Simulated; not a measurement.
Computed with DFT PBE, scalar-relativistic, plane waves, PAW, and for the lanthanide a 4f-in-core norm-conserving potential. Several structures of Dy3Hf were relaxed, and the powder pattern of one of them was computed from 10° to 70° in 2θ (λ = 1.5406 Å; lines under 1 % are left out).

Cu Kα1 powder pattern (kinematic, no thermal factors).
2θ (°) (relative intensity): 32.12 (100), 37.26 (51), 53.72 (36), 63.98 (42), 67.19 (12)

Problem. Which structure gives it?
A.

Space group P6_3/mmc (No. 194). a = 6.989 Å, b = 6.989 Å, c = 5.412 Å, α = 90.00°, β = 90.00°, γ = 120.00°
| atom | site | symmetry | x | y | z |
| --- | --- | --- | --- | --- | --- |
| Dy | 6h | mm2 | 0.8269 | 0.6538 | 0.2500 |
| Hf | 2c | -6m2 | 0.3333 | 0.6667 | 0.2500 |

B.

Space group Fm-3m (No. 225). a = 7.675 Å, b = 7.675 Å, c = 7.675 Å, α = 90.00°, β = 90.00°, γ = 90.00°
```tsv
atom	site	symmetry	x	y	z
Dy	8c	-43m	0.2500	0.7500	0.7500
Dy	4b	m-3m	0.5000	0.0000	0.0000
Hf	4a	m-3m	0.0000	0.0000	0.0000
```

C.

Space group Pm-3m (No. 221). a = 4.823 Å, b = 4.823 Å, c = 4.823 Å, α = 90.00°, β = 90.00°, γ = 90.00°
```
atom  site  symmetry       x       y       z
  Dy    3c    4/mm.m  0.0000  0.5000  0.5000
  Hf    1a      m-3m  0.0000  0.0000  0.0000
```

Solution. C. Its strongest line, at 2θ = 32.12°, has d = λ/(2 sin θ) = 2.784 Å and is the (1 1 1) reflection of the conventional Pm-3m cell with a = 4.823 Å. The others have their strongest lines at 33.9° (A); 33.0° (B).

The cells needn't be stable.

The lanthanide is trivalent by construction, without f bands, f moments or other valences.
